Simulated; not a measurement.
# Elastic constants of In₂PN: input and output

Level of theory: DFT PBEsol, scalar-relativistic, plane waves, PAW.

Launched with:
```bash
dft run input.yaml --threads 2 --pin off --max-ram 6144MiB --backend cpu --events-out ev --progress --plain --runs-dir out
```

Input (bare energies are in eV):
```yaml
crystal:
  lattice:
    - [3.8157016689, 0.0, 0.0]
    - [-1.9078508344, 3.3044945785, 0.0]
    - [0.0, 0.0, 6.3843621357]
  atoms:
    - { symbol: In, position: [0.0, 0.0, 0.5385422333] }
    - { symbol: In, position: [0.6666666667, 0.3333333333, -0.0327889701] }
    - { symbol: P, position: [0.6666666667, 0.3333333333, 0.3670871877] }
    - { symbol: "N", position: [0.0, 0.0, 0.8771615489] }
basis:
  ecutwfc: 420
kpoints:
  mp_grid: { grid: [12, 12, 8] }
hamiltonian:
  xc: pbesol
scf:
  occupations: { method: fermi_dirac, width: 0.15 }
output:
  forces: true
  stress: true
  eigenvalues: true
elastic:
  mode: relaxed_ion
  amplitude: 0.005
  stencil: two_point
```

From the output:
```
--- Elastic constants: 3 strain directions × 2 members + reference (group order 6) ---
  dense FFT box of the reference and of every strained cell: 27×27×45
  strains applied: 11, 33, 23; error gains: componentwise 1.00 (the most a stress slope's error grows in a printed constant), spectral 1.41 (1 for all six strains in a standard setting)
  reference relaxed by the batch: 3 steps; max|allowed force component| 4.28e-4 eV/Å at the deck's positions, 2.80e-5 at the last accepted step, 2.79e-5 by the solve of record
  largest displacement 2.7e-5 Å; the constants are those of the deck's cell at these positions:
  atoms:
    - { symbol: In, position: [-2.775557561562892e-17, -2.428422230642242e-35, 0.5385442997168464] }
    - { symbol: In, position: [0.6666666666666667, 0.33333333333333337, -0.03278808618973463] }
    - { symbol: P, position: [0.6666666666666667, 0.33333333333333337, 0.3670883996078512] }
    - { symbol: N, position: [-2.775557561562892e-17, 1.457053336591683e-35, 0.877157386665037] }
  C = ∂σ_k/∂η_j (tension-positive GPa; Voigt order 11 22 33 23 13 12):
       126.713     64.150     56.536      4.442      0.000     -0.000
        64.150    126.713     56.536     -4.442     -0.000      0.000
        56.537     56.537    168.814     -0.000      0.000      0.000
         4.444     -4.444      0.000     26.840     -0.000     -0.000
         0.000     -0.000     -0.000     -0.000     26.840      4.444
         0.000     -0.000     -0.000     -0.000      4.442     31.282
  reference stress σ⁰ (GPa):      0.002      0.002     -0.005      0.000     -0.000      0.000
  C* (energy form; C + prestress term) asymmetry max|C*_kj − C*_jk| = 5.840e-3 GPa — a small one proves nothing (zero by symmetry where the batch's group is 432, −43m or m−3m); a large one is finite-difference/SCF noise where every solve ...
  moduli (Voigt/Reuss/Hill, GPa): K = 86.30/85.42/85.86   G = 33.33/30.90/32.11   E = 85.66   ν = 0.334
  mechanically stable: yes (min eigenvalue of sym C = 24.09 GPa)
  strain η (Voigt 11):  stress-route row diagonal C_11 = 126.71 GPa, energy-path curvature d²(F+E_count+ΔE)/dδ²/Ω₀ = 126.68 GPa
         δ    σ_11 (GPa) F (eV) n_scf n_hpsi n_pw
    -5.000e-3      -0.6378      -12169.0449143       8  135981   1586   relax 5 steps, max|allowed force component| 8.23e-6 eV/Å
     5.000e-3       0.6293      -12169.0449200       8  136693   1605   relax 6 steps, max|allowed force component| 9.16e-6 eV/Å
  strain η (Voigt 33):  stress-route row diagonal C_33 = 168.81 GPa, energy-path curvature d²(F+E_count+ΔE)/dδ²/Ω₀ = 168.85 GPa
         δ    σ_33 (GPa) F (eV) n_scf n_hpsi n_pw
    -5.000e-3      -0.8578      -12169.0446528       8   56410   1585   relax 5 steps, max|allowed force component| 3.00e-6 eV/Å
     5.000e-3       0.8304      -12169.0446616       9   58137   1601   relax 3 steps, max|allowed force component| 2.95e-5 eV/Å
  strain η (Voigt 23):  stress-route row diagonal C_44 = 26.84 GPa, energy-path curvature d²(F+E_count+ΔE)/dδ²/Ω₀ = 26.85 GPa
         δ    σ_23 (GPa) F (eV) n_scf n_hpsi n_pw
    -5.000e-3      -0.1338      -12169.0455520       8  135779   1596   relax 5 steps, max|allowed force component| 2.74e-5 eV/Å
     5.000e-3       0.1346      -12169.0455515       8  136778   1596   relax 5 steps, max|allowed force component| 4.44e-5 eV/Å
```

The run took 17 min on 2 threads of Arm Neoverse V1, on a shared host, peak memory 0.83 GiB.

The cell was built by swapping an element in a database structure (itself possibly hypothetical) and relaxing; it need not be the stable form of this composition. In a metal, frequencies and elastic constants depend on the k mesh and the smearing, soft modes and shear constants most. Spin polarisation was left out, and a magnetic state may lie lower. A semilocal functional can close a gap that the real compound has.